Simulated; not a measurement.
Method: DFT PBE, scalar-relativistic, plane waves, PAW. Cutoff 420 eV, Γ-centred meshes of about 0.25 Å⁻¹ or finer for metals and 0.3 Å⁻¹ for insulators (2π included), Gaussian smearing. No spin polarisation.

These are static total energies at zero pressure.

Two forms of Mg₃Te₂O were relaxed alike.

A.

```cif
data_structure
_symmetry_space_group_name_H-M 'Cmcm'
_symmetry_Int_Tables_number 63
_cell_length_a 13.2065
_cell_length_b 6.7381
_cell_length_c 6.1685
_cell_angle_alpha 90.000
_cell_angle_beta 90.000
_cell_angle_gamma 90.000
_cell_volume 548.92
loop_
_atom_site_label
_atom_site_type_symbol
_atom_site_symmetry_multiplicity
_atom_site_Wyckoff_symbol
_atom_site_fract_x
_atom_site_fract_y
_atom_site_fract_z
_atom_site_occupancy
Mg1 Mg 8 g 0.63303 0.17440 0.75000 1
Mg2 Mg 4 a 0.00000 0.00000 0.50000 1
Te1 Te 8 g 0.84772 0.74515 0.25000 1
O1 O 4 c 0.00000 0.81060 0.75000 1
```

B.

```cif
data_structure
_symmetry_space_group_name_H-M 'Imm2'
_symmetry_Int_Tables_number 44
_cell_length_a 4.2028
_cell_length_b 13.1138
_cell_length_c 5.3347
_cell_angle_alpha 90.000
_cell_angle_beta 90.000
_cell_angle_gamma 90.000
_cell_volume 294.02
loop_
_atom_site_label
_atom_site_type_symbol
_atom_site_symmetry_multiplicity
_atom_site_Wyckoff_symbol
_atom_site_fract_x
_atom_site_fract_y
_atom_site_fract_z
_atom_site_occupancy
Mg1 Mg 4 d 0.00000 0.13172 0.18030 1
Mg2 Mg 2 b 0.50000 0.00000 0.85282 1
Te1 Te 4 d 0.50000 0.16061 0.50887 1
O1 O 2 a 0.00000 0.00000 0.99883 1
```

**Question.** Which is lower in energy, and by how much?

**Answer.** A is lower, by 136 meV/atom. A has space group Cmcm (No. 63), 22.9 Å³/atom and a gap of 1.67 eV on its mesh; B has space group Imm2 (No. 44), 24.5 Å³/atom and a gap of 0.51 eV. Counting O or Te atoms around Mg (for each partner element, those within 1.25 times its shortest distance or 1.15 times the sum of covalent radii, where it is the nearest in units of that sum or under 1.3; a plus sign parts groups by distance over the sum of covalent radii; a slash parts the counts of unlike sites), A has Mg 5/2+4 and B has Mg 4. The denser one is the lower, and pressure would at first widen the difference. In A, Mg on a site of symmetry m is surrounded by 1 O at 1.98 Å, 2 Te at 2.84–2.89 Å and 2 Te at 3.13 Å; around Te lie 2 Mg at 2.84–2.89 Å and 4 Mg at 3.06–3.13 Å; O has 4 Mg at 1.98–2.00 Å; 1 more site not described. In B, Mg on a site of symmetry m is surrounded by 1 O at 1.98 Å and 3 Te at 2.76–2.87 Å; Te has 4 Mg at 2.76–2.87 Å; O has 2 Mg at 1.98 Å and 2 Mg at 2.24 Å; 1 more site not described. Both come from trial cells of a structure search.

Spin–orbit coupling, which can matter for Te, is left out. Kohn–Sham gaps at this level usually fall short of measured ones. The missing spin–orbit coupling can work the other way here. With atoms moved at random, A came back. B had no clear such test and can be a saddle point.

Cost: of two of the runs behind this (PBE cell relaxation; inputs of 6 to 12 atoms), the shorter needed 12 min of wall time and the longer 15 min, on one thread of Arm Neoverse V1. Launch command: `dft run input.yaml --threads 1 --pin off --max-ram 2560MiB --backend cpu --events-out ev --progress --plain --runs-dir out`. The hosts were shared with other jobs. The program was a development build.
